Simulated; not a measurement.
Ti2O3: the change of energy above lowest point and pressure with volume per atom

All results are calculated (development build). Equation of state of a cubic crystal from periodic Kohn-Sham density functional theory without spin; pressure corrected for the finite basis.

Cell of the first row (space group Pn-3m, No. 224):
```
cell vectors (Å)
   4.6725     0.0000     0.0000
   0.0000     4.6725     0.0000
   0.0000     0.0000     4.6725
atoms (fractions of the cell vectors)
Ti  0.25000  0.25000  0.25000
Ti  0.75000  0.75000  0.25000
Ti  0.75000  0.25000  0.75000
Ti  0.25000  0.75000  0.75000
O   0.50000  0.00000  0.00000
O   0.00000  0.50000  0.00000
O   0.00000  0.00000  0.50000
O   0.50000  0.50000  0.00000
O   0.50000  0.00000  0.50000
O   0.00000  0.50000  0.50000
```

Settings of every row: formula Ti2O3; structure type cubic X2O3; functional PBE; spin treatment none; k mesh 12x12x12; occupation method fermi-dirac; occupation width 0.061225619 eV; wave cutoff 700 eV; datasets hard PAW; density cutoff ratio 4.

Limits: a cubic model structure, not a phase known at ambient conditions; modest k-mesh, values are not fully converged in k.

```
row  volume per atom (Å³)  energy above lowest point (meV/atom)  pressure (GPa)
  1                10.201                                 27.98          14.546
  2                10.418                                     ?               ?
  3                10.635                                  2.88           4.339
  4                10.852                                     0           -0.01
  5                11.069                                  2.71          -3.925
  6                11.286                                 10.46          -7.446
  7                11.503                                 22.73         -10.615
```

Question: what energy above lowest point and pressure should row 2 give?

Worked fit of energy above lowest point. Take u = (V_r/V)^(2/3) − 1 with V_r = 10.96 Å³ an atom, which is twice the finite (Eulerian) strain; such expansions in the strain, on which the Birch-Murnaghan equation of state is built, carry the rest volume and the bulk modulus. The shown rows have u = 0.04901, 0.02027, 0.00662, -0.00658, -0.01935, -0.03172. Least squares give energy above lowest point = 0.687 − 206.29 × u + 15471.3 × u² + 2055 × u³ meV/atom; a parabola predicts inner rows, each left out in turn, worse (root mean square 0.04 against 0.0051 meV/atom). All shown rows lie on it to the printed digit. Its lowest point lies at u = 0.0067, or V = 10.85 Å³ an atom, and the curvature there gives the bulk modulus at fixed shape and fractions, B = (4/9)(1 + u)² E″(u)/V = 206 GPa. The withheld row has u = 0.03439, so the fit gives 0.687 − 206.29 × (0.03439) + 15471.3 × (0.03439)² + 2055 × (0.03439)³ = 11.97 meV/atom.

The calculation gave 11.97 meV/atom. The fit meets it to the printed digit.

Worked fit of pressure. Take u = (V_r/V)^(2/3) − 1 with V_r = 10.96 Å³ an atom, which is twice the finite (Eulerian) strain; such expansions in the strain, on which the Birch-Murnaghan equation of state is built, carry the rest volume and the bulk modulus. The shown rows have u = 0.04901, 0.02027, 0.00662, -0.00658, -0.01935, -0.03172. Least squares give pressure = −2.009 + 296.464 × u + 812.65 × u² + 622.7 × u³ GPa; a parabola predicts inner rows, each left out in turn, worse (root mean square 0.012 against 0.00095 GPa). The rows lie off it by 0.000, 0.000, 0.001, 0.000, 0.000, 0.000. The pressure vanishes at u = 0.0067, or V = 10.85 Å³ an atom, and there the bulk modulus at fixed shape and fractions is B = −V dP/dV = (2/3)(1 + u) dP/du = 206 GPa. The withheld row has u = 0.03439, so the fit gives −2.009 + 296.464 × (0.03439) + 812.65 × (0.03439)² + 622.7 × (0.03439)³ = 9.173 GPa.

The calculation gave 9.173 GPa. The fit meets it to the printed digit.
